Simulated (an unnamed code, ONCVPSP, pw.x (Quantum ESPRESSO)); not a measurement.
# pw.x on fcc W: one setting changed

Potential: optimised norm-conserving Vanderbilt (ONCV), ONCVPSP 4.0.1.1 (patched build), PBEsol; core [Kr] 4d10 4f14, reference 5s2 5p6 5d4 6s1 6p1; waves: 5s+6s: rc 1.90 bohr, ncon 4, nbas 8, qcut 5.2 1/bohr, 2 projectors; 5p+6p: rc 1.70 bohr, ncon 3, nbas 7, qcut 7.6 1/bohr, 2 projectors; 5d: rc 2.50 bohr, ncon 4, nbas 9, qcut 6.7 1/bohr, 1 projector; local part: polynomial inside 1.25 bohr (lpopt 5, dvloc0 0 Ha); core correction: none.

The reference run (k-mesh 14³, cutoffs 55/220 Ry, Fermi–Dirac 0.01 Ry, mixing_beta 0.4, conv_thr 1e-9, no spin) gives -2.82 GPa at 15.995 Å³/atom, where all-electron LAPW gives 0.14 GPa. This run, with its own iteration cap, changes nbnd to 5, a wrong or extreme entry chosen on purpose.

```
&control
  calculation='scf', prefix='x', pseudo_dir='./', outdir='./tmp', tstress=.true., disk_io='none'
/
&system
  ibrav=0, nat=1, ntyp=1, ecutwfc=55, ecutrho=220, nbnd=5,
  occupations='smearing', smearing='fd', degauss=0.01
/
&electrons
  conv_thr=1e-09, mixing_beta=0.4, electron_maxstep=70
/
ATOMIC_SPECIES
W 1.0 W.UPF
CELL_PARAMETERS angstrom
  0.00000000 1.99979164 1.99979164
  1.99979164 0.00000000 1.99979164
  1.99979164 1.99979164 0.00000000
ATOMIC_POSITIONS crystal
W 0.0000 0.0000 0.0000
K_POINTS automatic
14 14 14 0 0 0
```

```bash
pw.x < W.scf.in > W.scf.out
```

Task: How does the run end?

Result: It stops with "setup: too few bands". There must be at least as many bands as half the electrons, and more with smearing.

```
Error in routine setup (1):
     too few bands
```

One of the runs behind this, made with ONCVPSP, took 4.5 s of wall time on one thread of Arm Neoverse V2. Command: `oncvpsp.x < W.dat > W.out`. The host was shared with other jobs. The version of Quantum ESPRESSO was 7.5.
